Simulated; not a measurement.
**Energy ranking of Hf₂Ti₃N₅ structures**

These are results of DFT PBE, scalar-relativistic, plane waves, PAW, not measurements. All cells share a 420 eV cutoff and Γ-centred k meshes spaced at most about 0.3 Å⁻¹ (about 0.25 or finer for metals, 2π included). No spin polarisation.

The zero of energy is the elements' standard structures at the same level (N₂ as a molecule); no fitted shifts are applied.

All energies are static (0 K, no zero-point motion). The comparison covers the computed candidates alone. The k mesh leaves some 4 meV/atom of noise in the energy of each metallic cell. Spin–orbit coupling, which can matter for Hf, is left out. A magnetic state wasn't ruled out in cells without spin, among them R-3m at 10.5 Å³/atom.

Invented guesses were relaxed alike, and ends that match in structure were merged. ΔE counts from the first row. Coordination counts N atoms around Hf and Ti (those within 1.25 times the shortest such distance or 1.15 times the sum of covalent radii, 1.27 where that leaves under three). The ends were matched against large subsets of the Crystallography Open Database and the Materials Project, so a missing match doesn't prove that a structure is unreported.

```csv
#,reached from,type and space group,atoms,Å³/atom,coordination,ΔE (meV/atom),gap on mesh (eV),in databases
1,Hf and Ti ordered on rock salt sites,R-3m (No. 166),10,10.5,"Hf 6, Ti 6",0,0.00,no match
2,Hf and Ti ordered on rock salt sites,I4/mmm (No. 139),10,10.6,"Hf 6, Ti 6",5,0.00,no match
3,Hf and Ti ordered on rock salt sites,R-3m (No. 166),10,10.5,"Hf 6, Ti 6",7,0.00,no match
```

The first two are tied within the noise. The first: Space group R-3m (No. 166), trigonal, a = 3.110 Å, c = 37.650 Å. Hf is surrounded by 6 N at 2.22–2.23 Å, 6 Ti at 3.11–3.14 Å and 6 Hf at 3.11 Å; Ti on a site of symmetry 3m has 6 N at 2.14–2.19 Å, 9 Ti at 2.94–3.11 Å and 3 Hf at 3.14 Å; Ti on a site of symmetry -3m has 6 N at 2.17 Å, 6 Hf at 3.11 Å and 6 Ti at 3.11 Å; N on a site of symmetry 3m has 3 Ti at 2.19 Å and 3 Hf at 2.23 Å; around N on a site of symmetry -3m lie 6 Ti at 2.14 Å; 1 more site not described. Its energy over the elements is −1.67 eV/atom. Whether it is stable depends on the other phases of the system, which aren't compared here. An observed structure of this formula, if there is one, may be missing.

Space group R-3m:H (No. 166). a = 3.110 Å, b = 3.110 Å, c = 37.650 Å, α = 90.00°, β = 90.00°, γ = 120.00°
| atom | site | symmetry | x | y | z |
| --- | --- | --- | --- | --- | --- |
| Hf | 6c | 3m | 0.0000 | 0.0000 | 0.0994 |
| Ti | 6c | 3m | 0.6667 | 0.3333 | 0.0309 |
| Ti | 3b | -3m | 0.3333 | 0.6667 | 0.1667 |
| N | 6c | 3m | 0.3333 | 0.6667 | 0.0643 |
| N | 3a | -3m | 0.0000 | 0.0000 | 0.0000 |
| N | 6c | 3m | 0.0000 | 0.0000 | 0.1991 |

The second: Space group I4/mmm (No. 139), tetragonal, a = 3.109 Å, c = 21.912 Å. Around Hf lie 5 N at 2.17–2.20 Å, 1 N at 2.36 Å, 8 Hf at 3.11–3.27 Å and 4 Ti at 3.12 Å; Ti on a site of symmetry 4/mmm has 6 N at 2.10–2.20 Å; Ti on a site of symmetry 4mm is surrounded by 1 N at 2.05 Å, 5 N at 2.20–2.28 Å, 8 Ti at 3.01–3.11 Å and 4 Hf at 3.12 Å; around N on a site of symmetry 4mm lie 5 Ti at 2.10–2.20 Å and 1 Hf at 2.17 Å; 2 more sites not described. Counting N atoms around Hf and Ti, the first and the second both have Hf 6, Ti 6. Cells relaxed within their symmetry can be saddle points.
